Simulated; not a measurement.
## Charge transition levels of Ca started on a Sn site in rutile SnO2

Supercell of 72 atoms (a = 9.538 Å, b = 9.538 Å, c = 9.636 Å, α = 90.00°, β = 90.00°, γ = 90.00°), the single k point (¼, ¼, ¼) without its symmetry partners, the program with PAW and plane waves, without spin–orbit coupling. Each charge state was relaxed with PBEsol; other functionals are single points on PBEsol atoms; where several starts ran, each row takes the lowest. The valence top and gap of the host come from its small cell on a dense mesh, with the band extrema sought between the mesh points, lined up by the mean potential. Energies hold the monopole and alignment terms (assumed dielectric constant 12) and put the Fermi level at the host's valence top.

PBEsol (host gap 0.92 eV):

```tsv
charge	energy less that of q = +1 (eV)	moment (μB)	nearest atoms to the placed atom or the middle of the vacant sites (Å)
+1*	0.000	1.0	O 2.19, O 2.19, O 2.24, O 2.24, O 2.24, O 2.24
0*	-0.427	0 (no spin)	O 2.19, O 2.19, O 2.24, O 2.24, O 2.24, O 2.24
−1*	-0.375	1.0	O 2.19, O 2.19, O 2.23, O 2.23, O 2.23, O 2.23
−2	0.083	0 (no spin)	O 2.19, O 2.19, O 2.23, O 2.23, O 2.23, O 2.23
```

Problem. Where do the PBEsol transition levels lie? A level (q/q′) is [E(q′) − E(q)]/(q − q′).

Solution. Among the charges computed, from the valence top: (+1/0) at -0.43 eV (with a starred state), below the gap; (0/−1) at 0.05 eV (with a starred state); (−1/−2) at 0.46 eV (with a starred state).

r²SCAN (host gap 1.68 eV):

```
charge  energy less that of q = 0 (eV)  moment (μB)  nearest atoms to the placed atom or the middle of the vacant sites (Å)
     0                           0.000          0.0                          O 2.19, O 2.19, O 2.24, O 2.24, O 2.24, O 2.24
    −1                           0.082          1.0                          O 2.19, O 2.19, O 2.23, O 2.23, O 2.23, O 2.23
    −2                           0.615  0 (no spin)                          O 2.19, O 2.19, O 2.23, O 2.23, O 2.23, O 2.23
```

Problem. Where do the r²SCAN transition levels lie? A level (q/q′) is [E(q′) − E(q)]/(q − q′).

Solution. Among the charges computed, from the valence top: (0/−1) at 0.08 eV; (−1/−2) at 0.53 eV.

* the charge sits partly or wholly in a band of the host, so this cell can't place a level with this state, and a match or miss with it says little.

A level within a few tenths of an eV of an edge may be shallow, or near the edge only because that functional's gap is too small. A cell of this size at one k point can't place a shallow carrier.

Semilocal functionals tend to spread a hole or an electron that a hybrid traps.

By PBEsol the host's top filled band at this k point lies 0.17 eV below the valence top and its lowest empty band 1.13 eV above the conduction edge. A charge in those bands shifts the levels by as much, and the point-charge term doesn't apply to it.

A level outside the gap means that one of its two charge states isn't stable for a Fermi level in the gap, in this cell.

Calcium on the tin site behaves as a double acceptor: Ca²⁺ replaces nominal Sn⁴⁺ and leaves two holes in states of mainly O 2p character. In r²SCAN the second electron is taken up at 0.53 eV, in the lower part of the gap, so that −2 is the favoured of the computed charges over most of the gap. The first level lies too close to the valence edge to be called either shallow or deep.

The Ca–O distances hardly change with charge, as expected if the electrons fill oxygen-derived holes while Ca keeps its closed shell. The second level probably lies above the first because the 2p-derived states repel an added electron more strongly once the centre is negative.

Both host gaps are well below the known gap of SnO2, probably because these functionals place the Sn 5s conduction band too low relative to O 2p. An acceptor level alone doesn't establish p-type doping, which also depends on the solubility of Ca and on compensation by native donors or interstitial Ca.

Time and hardware: 19 timed runs behind this needed 0.9 to 60 s of wall time each (median 6.4 s), on 2 to 8 threads of Arm Neoverse V2 (where recorded), plus one NVIDIA GB200 or GB300 GPU for 9 of the runs. Among them: PBEsol single point (6 runs), 0.9 to 33 s each on 2 to 8 threads, plus one NVIDIA GB300 GPU for one of the runs; PBEsol relaxation (3 runs, 72 atoms), 5.8 to 8.5 s each on one NVIDIA GB200 or GB300 GPU, with 8 threads; r2SCAN single point (9 runs), 1.5 to 60 s each on 2 to 8 threads, plus one NVIDIA GB200 or GB300 GPU for 4 of the runs. Each time covers all that its run computed. Some machines were shared, and the program was a development build.
